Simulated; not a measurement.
**Field gradients at the nuclei in LuPO4**

The cell is an entry of the Crystallography Open Database (COD) (the cell was measured well above room temperature), its atoms then relaxed with PBE in this cell.

Space group I4_1/amd:1 (No. 141); a = 6.7951, c = 5.9618 Å.

```csv
site,Wyckoff,site symmetry,x,y,z
Lu,4a,-4m2,0.0000,0.5000,0.2500
P,4b,-4m2,0.0000,0.0000,0.5000
O,16h,.m.,0.0000,0.1776,0.3371
```

One atom of each set is listed; the run and its k-mesh use a cell of 12 atoms with edges of 5.65, 5.65, 5.65 Å.

Method: Kohn–Sham DFT, r2SCAN, plane waves and PAW, scalar-relativistic, 500 eV cutoff, Γ-centred 5×5×5 k-points, Fermi–Dirac smearing 0.02 eV.

V_zz is the principal component of the electric field gradient with the largest magnitude, η = (V_xx − V_yy)/V_zz and C_Q = eQV_zz/h.

¹⁷⁵Lu: I = 7/2, Q = 3490 mb; ¹⁷O: I = 5/2, Q = -25.58 mb. Nuclear quadrupole moments: year-2017 set (Pyykkö).

**Question.** What field gradients does the calculation give at each kind of site?

**Answer.** 

```json
{"site": "Lu", "atoms": "2", "first shell": "8 O at 2.25–2.34 Å", "V_xx, V_yy, V_zz (10²¹ V/m²)": "1.20, 1.20, -2.40", "η": "0.00", "C_Q (MHz)": "-202"}
{"site": "P", "atoms": "2", "first shell": "4 O at 1.55 Å", "V_xx, V_yy, V_zz (10²¹ V/m²)": "0.40, 0.40, -0.80", "η": "0.00", "C_Q (MHz)": "–"}
{"site": "O", "atoms": "8", "first shell": "1 P at 1.55 Å, 2 Lu at 2.25–2.34 Å", "V_xx, V_yy, V_zz (10²¹ V/m²)": "-3.84, -5.55, 9.39", "η": "0.18", "C_Q (MHz)": "-5.81"}
```

An axis of threefold or higher order runs through Lu and P, so V_zz lies along it and η is zero. At O V_zz points along its shortest bond, to P (within 4°).

P has no stable isotope with a ground-state quadrupole moment in the table, so no C_Q is given.

The largest force is 0.5 eV/Å, so the atoms aren't at the calculated equilibrium and relaxing them would move these values. Without spin–orbit coupling the gradients at and beside Lu can be off by some per cent, at some sites by more.

Run time: the run behind this (12 atoms in its input) took 39 s on one thread of Arm Neoverse V1. Command: `dft run input.yaml --threads 1 --pin off --max-ram 2560MiB --backend cpu --events-out ev --progress --plain --runs-dir out`. The host was shared with other jobs. The program was a development build.
